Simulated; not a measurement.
Relaxing W₃N

Level of theory: DFT PBE, scalar-relativistic, plane waves, PAW. Cutoff 420 eV, Γ-centred k mesh, Gaussian smearing, no spin polarisation in the final step.

W₃N was placed on the AlF3 structure type (R-3c, No. 167), with N in place of Al, W in place of F, at a guessed volume.

```yaml
crystal:
  lattice:
    - [2.74410, 1.58430, 4.61799]
    - [-2.74410, 1.58430, 4.61799]
    - [0.00000, -3.16861, 4.61799]
  atoms:
    - { symbol: W, position: [0.17750, 0.32250, 0.75000] }
    - { symbol: W, position: [0.75000, 0.17750, 0.32250] }
    - { symbol: W, position: [0.32250, 0.75000, 0.17750] }
    - { symbol: W, position: [0.82250, 0.67750, 0.25000] }
    - { symbol: W, position: [0.25000, 0.82250, 0.67750] }
    - { symbol: W, position: [0.67750, 0.25000, 0.82250] }
    - { symbol: N, position: [0.50000, 0.50000, 0.50000] }
    - { symbol: N, position: [0.00000, 0.00000, 0.00000] }
```

Steps on the 6×6×6 mesh (8 atoms). 8 of 8 steps are shown, and the free energy counts from the last. Trial steps that were taken back and renewals of the plane-wave basis can be among the rows.

```
step  ΔF (meV/atom) V (Å³/atom) P (GPa) largest force component (eV/Å)
   1          675.4        15.06    13.16                           1.952
   2          423.6        15.26    -8.24                           1.304
   3          161.3        14.49   -12.13                           1.227
   4            8.7        13.61    -4.74                           0.384
   5            0.8        13.38     0.90                           0.056
   6           -0.7        13.44    -0.42                           0.009
   7           -1.1        13.43    -0.15                           0.015
   8            0.0        13.43    -0.25                           0.015
```

A final relaxation ran on a 12×12×12 mesh. The relaxed crystal, R-3c (No. 167):

Space group R-3c:H (No. 167). a = 5.111 Å, b = 5.111 Å, c = 14.231 Å, α = 90.00°, β = 90.00°, γ = 120.00°
```
atom site symmetry x y z
   W   18e        .2  0.3249  0.0000  0.2500
   N    6b       -3.  0.6667  0.3333  0.3333
```

```
Volume per atom          : 13.41 Å³
Density                  : 17.50 g/cm³
Energy over the elements : -0.03 eV/atom
Gap on the 12×12×12 mesh : 0 eV (a metal)
```

Formation energies are uncorrected and refer to the elements' standard structures at the same level (N₂ as a molecule).

The final run used a 12×12×12 mesh on its 8-atom cell and 0.10 eV smearing. The k mesh leaves about 4 meV/atom of noise in metals. Spin–orbit coupling is left out.

Symmetry constrained the relaxation, so the result can be a saddle point.

Cost: 3 runs of about 3.1 core-minutes in all, on Intel Xeon 6975P-C (Granite Rapids) (shared hosts).